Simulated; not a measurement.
The calculation used DFT PBE, scalar-relativistic, plane waves, PAW. All cells share a 420 eV cutoff and Γ-centred k meshes spaced about 0.3 Å⁻¹ or finer (0.25 for metals, 2π included). No spin polarisation.

This relaxed Li4BrF3 cell comes from a structure search over trial cells.

```yaml
crystal:
  lattice:
    - [6.78814, 0.00000, 0.00000]
    - [0.00000, 5.87074, 0.00000]
    - [0.00000, 0.00000, 5.34944]
  atoms:
    - { symbol: Li, position: [0.29240, 0.63254, 0.84649] }
    - { symbol: Li, position: [0.70760, 0.63254, 0.84649] }
    - { symbol: Li, position: [0.00000, 0.25445, 0.85003] }
    - { symbol: Li, position: [0.00000, 0.85891, 0.48146] }
    - { symbol: Li, position: [0.20760, 0.36746, 0.34649] }
    - { symbol: Li, position: [0.79240, 0.36746, 0.34649] }
    - { symbol: Li, position: [0.50000, 0.74555, 0.35003] }
    - { symbol: Li, position: [0.50000, 0.14109, 0.98146] }
    - { symbol: Br, position: [0.00000, 0.84876, 0.99586] }
    - { symbol: Br, position: [0.50000, 0.15124, 0.49586] }
    - { symbol: F, position: [0.25071, 0.65262, 0.49791] }
    - { symbol: F, position: [0.74929, 0.65262, 0.49791] }
    - { symbol: F, position: [0.00000, 0.21086, 0.49885] }
    - { symbol: F, position: [0.24929, 0.34738, 0.99791] }
    - { symbol: F, position: [0.75071, 0.34738, 0.99791] }
    - { symbol: F, position: [0.50000, 0.78914, 0.99885] }
```

Task: Is this structure dynamically stable?

Result: As far as tested, yes. The phonons at Γ show no imaginary mode. After random moves of the atoms it relaxes back. Other q points weren't tested. The optical modes at Γ run from 73 to 535 cm⁻¹ without the long-range field that lifts LO modes in polar insulators. Around Li on a site of symmetry 1 lie 3 F at 1.87–1.89 Å and 1 Br at 2.49 Å; Li on a site of symmetry m has 3 F at 1.90–1.95 Å and 1 Br at 2.51 Å; Br is surrounded by 4 Li at 2.49–2.60 Å and 1 Li at 2.75 Å; around F on a site of symmetry 1 lie 3 Li at 1.88–1.95 Å and 1 Li at 2.09 Å; 2 more sites not described.

Wall-clock times, where recorded: PBE cell relaxation (16 atoms), 70 s on one thread; PBE phonon run, 3.2 min on 3 threads. They ran on Intel Xeon 6975P-C (Granite Rapids). Launch command of the longer: `dft run input.yaml --threads 3 --pin off --max-ram 7680MiB --backend cpu --events-out ev --progress --plain --runs-dir out`. Each time covers all that its run computed. The hosts were shared, so the times are rough. The program was a development build.
